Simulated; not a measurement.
# YPb3 (AuCu3 type): a single-point run

Aim: a sound single-point run of YPb3 (AuCu3 type). The structure is shown as the input types it.

Program: an electronic-structure code. Level of theory: DFT PBE, scalar-relativistic, plane waves, PAW. These are calculated values, not measurements.

1 further run of the same task is left out (it didn't finish).

## 1. The starting structure

The structure is cubic, space group Pm-3m (No. 221). Conventional cell: a = 4.899 Å, b = 4.899 Å, c = 4.899 Å, α = 90.00°, β = 90.00°, γ = 90.00°. Y (site symmetry m-3m) is surrounded by 12 Pb at 3.46 Å. Around Pb (site symmetry 4/mmm) lie 4 Y at 3.46 Å and 8 Pb at 3.46 Å.

As a file:

```cif
data_structure
_symmetry_space_group_name_H-M 'Pm-3m'
_symmetry_Int_Tables_number 221
_cell_length_a 4.8986
_cell_length_b 4.8986
_cell_length_c 4.8986
_cell_angle_alpha 90.000
_cell_angle_beta 90.000
_cell_angle_gamma 90.000
_cell_volume 117.55
loop_
_atom_site_label
_atom_site_type_symbol
_atom_site_symmetry_multiplicity
_atom_site_Wyckoff_symbol
_atom_site_fract_x
_atom_site_fract_y
_atom_site_fract_z
_atom_site_occupancy
Y1 Y 1 a 0.00000 0.00000 0.00000 1
Pb1 Pb 3 c 0.00000 0.50000 0.50000 1
```

## 2. The run

input.yaml reads:

```yaml
crystal:
  lattice:
    - [4.8986347444, 0.0, 0.0]
    - [0.0, 4.8986347444, 0.0]
    - [0.0, 0.0, 4.8986347444]
  atoms:
    - { symbol: "Y", position: [0.0, 0.0, 0.0] }
    - { symbol: Pb, position: [0.0, 0.5, 0.5] }
    - { symbol: Pb, position: [0.5, 0.5, 0.0] }
    - { symbol: Pb, position: [0.5, 0.0, 0.5] }
basis:
  ecutwfc: 420
  ecutrho_ratio: 4
kpoints:
  mp_grid: { grid: [8, 8, 8] }
hamiltonian:
  xc: pbe
scf:
  occupations: { method: fermi_dirac, width: 1.0 }
  max_iter: 60
output:
  forces: true
  stress: true
```

Command:

```
> dft run input.yaml --threads 2 --pin off --max-ram 2662MiB --backend cpu --events-out ev --progress --plain --runs-dir out
```

**Question.** How will this run end, and is anything wrong with its input?

The program finished normally. That alone doesn't make the input a sound one.

In the input, scf.occupations.method is fermi_dirac; scf.occupations.width is 1.0. A smearing this wide moves electrons out of filled levels into empty ones. A Fermi-Dirac width of 1 eV is an electron temperature of 11600 K.

The test: set scf.occupations.method to gaussian and scf.occupations.width to 0.05.

Of two timed runs behind this (inputs of 4 atoms), the shorter took 3.7 s of wall time and the longer 5.9 s, on 2 threads of Arm Neoverse V2. Of these: PBE single point, 3.7 s. The hosts were shared with other jobs. The program was a development build.
